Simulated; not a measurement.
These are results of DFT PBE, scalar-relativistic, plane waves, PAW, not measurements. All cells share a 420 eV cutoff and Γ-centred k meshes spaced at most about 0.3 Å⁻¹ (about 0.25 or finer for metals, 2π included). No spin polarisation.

Temperature and zero-point effects are left out.

Problem. Which of these relaxed structures of Nb2SiO3 is the lowest in energy?
A.

```
Nb Si O
1.0
     3.00012    0.00000    0.00000
     0.00000    3.39514    4.16896
     0.00000   -3.39514    4.16896
Nb Si O
2 1 3
Cartesian
  1.5001 0.0000 3.9395
  0.0000 0.0000 0.3456
  0.0000 0.0000 6.0105
  0.0000 0.0000 2.4278
  1.5001 -2.1004 4.0607
  1.5001 2.1004 4.0607
```

B.

```
Nb Si O
1.0
     5.35828    0.00000    0.00000
     0.00000    5.33459    0.00000
    -0.65831    0.00000    5.27278
Nb Si O
4 2 6
Direct
  0.33493 0.08011 0.71157
  0.73815 0.71014 0.80656
  0.33493 0.91989 0.21157
  0.73815 0.28986 0.30656
  0.28141 0.54865 0.54836
  0.28141 0.45135 0.04836
  0.06404 0.90299 0.87324
  0.94053 0.54204 0.53566
  0.06404 0.09701 0.37324
  0.94053 0.45796 0.03566
  0.64094 0.99252 0.52461
  0.64094 0.00748 0.02461
```

C.

```
Nb Si O
1.0
    -1.39430    1.39430    8.38260
     1.39430   -1.39430    8.38260
     1.39430    1.39430   -8.38260
Nb Si O
2 1 3
Direct
  0.31769 0.31769 0.00000
  0.68231 0.68231 0.00000
  0.00000 0.00000 0.00000
  0.89934 0.89934 0.00000
  0.10066 0.10066 0.00000
  0.50000 0.50000 0.00000
```

Solution. B. The next of these, A, lies 103 meV/atom higher. Forms: B Pc; A Amm2; C I4/mmm. All come from invented guesses.

A magnetic state wasn't ruled out in cells without spin, among them Pc, Amm2, I4/mmm. Cells relaxed within their symmetry can be saddle points. Some structure types and database cells were kept out of the candidates from the start, so a known form may be missing.
